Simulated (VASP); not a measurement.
# HfO₂: relaxation of the cell

HfO₂, Fm-3m (no. 225), 3 atoms in the cell. SCAN; PAW potentials Hf_sv_GW, O_GW (PBE set).

What the run is for: choice of potentials; Relaxation passes: 2.

## Input

INCAR.step1:
```
ALGO = Normal ; EDIFF = 1E-7
EDIFFG = -0.005 ; EFERMI = MIDGAP
ENCUT = 690 ; GGA_COMPAT = False
IBRION = 2 ; ISIF = 3
ISMEAR = 0 ; KPAR = 2
LASPH = True ; LCHARG = False
LMIXTAU = True ; LREAL = False
LWAVE = False ; METAGGA = SCAN
NELM = 120 ; NELMIN = 4
NSW = 60 ; PREC = Accurate
SIGMA = 0.03
```

INCAR.step3, as INCAR.step1 but for:
```
- EDIFFG = -0.005
- IBRION = 2
- ISIF = 3
- NELMIN = 4
- NSW = 60
+ ISIF = 2
```

KPOINTS:
```
k-points
0
Gamma
  8 8 8
```

POSCAR.step1:
```
HfO2
1.0
    0.0000000000      2.5575000000      2.5575000000
    2.5575000000      0.0000000000      2.5575000000
    2.5575000000      2.5575000000      0.0000000000
Hf O
1 2
Direct
    0.0000000000      0.0000000000      0.0000000000
    0.7500000000      0.7500000000      0.7500000000
    0.2500000000      0.2500000000      0.2500000000
```

Commands (each step's output is kept before the next begins):
```
cat potpaw_PBE.64/Hf_sv_GW/POTCAR potpaw_PBE.64/O_GW/POTCAR > POTCAR
cp INCAR.step1 INCAR
cp POSCAR.step1 POSCAR
mpirun -np 2 vasp_std > vasp.out
cp CONTCAR POSCAR
mpirun -np 2 vasp_std > vasp.out
cp CONTCAR POSCAR
cp INCAR.step3 INCAR
mpirun -np 2 vasp_std > vasp.out
```

## Result

- Volume (A^3): 31.853
- Pressure left (GPa): 0.00
- Ionic steps: 5
- SCF steps in all: 128

Ionic steps (each pass sets up its plane waves anew for its first cell):

| Pass | Step | Energy (eV) | Volume (A^3/atom) | Pressure (GPa) | SCF steps |
|---|---|---|---|---|---|
| 1 | 1 | -89.57824 | 11.1521 | -12.57 | 26 |
| 1 | 2 | -89.45122 | 9.7989 | 27.11 | 21 |
| 1 | 3 | -89.64416 | 10.6279 | -0.29 | 19 |
| 1 | 4 | -89.64420 | 10.6176 | -0.01 | 12 |
| 2 | 5 | -89.64003 | 10.6176 | -0.00 | 25 |

The volume after each pass is 10.6176, 10.6176 A^3/atom.

VASP 6.6.1 took 486 s on 2 cores (Intel Xeon Platinum 8259CL @ 2.50GHz (Skylake/Cascade Lake)), a shared host.
